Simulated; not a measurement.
Theory: DFT PBE, scalar-relativistic, plane waves, PAW. Settings: cutoff 420 eV, Γ-centred meshes spaced at most about 0.3 Å⁻¹, and about 0.25 Å⁻¹ or finer for metals (2π included), Gaussian smearing. No spin polarisation.

Temperature and zero-point effects are left out.

Question: Order these relaxed structures of WS by energy, lowest first, with the energy over the lowest of them.
A. Space group Pmmn (No. 59), orthorhombic, a = 4.050 Å, b = 4.480 Å, c = 3.192 Å. W is surrounded by 4 S at 2.41–2.48 Å and 2 S at 2.68 Å; S has 4 W at 2.41–2.48 Å and 2 W at 2.68 Å.
B. Space group R3m (No. 160), trigonal, a = 3.029 Å, c = 12.191 Å. W is surrounded by 4 S at 2.36–2.47 Å and 6 W at 3.03 Å; S has 4 W at 2.36–2.47 Å and 6 S at 3.03 Å.

Answer: B (0 meV/atom), A (454 meV/atom). Counting S atoms around W (those within 1.25 times the shortest such distance or 1.15 times the sum of covalent radii): B has W 4; A has W 6. Origin: A, invented; B, invented, then shaken at random and relaxed again.

Spin–orbit coupling, which can matter for W, is left out. Cells relaxed within their symmetry can be saddle points. Some types were kept out of the candidates beforehand, so the set may lack a known form.
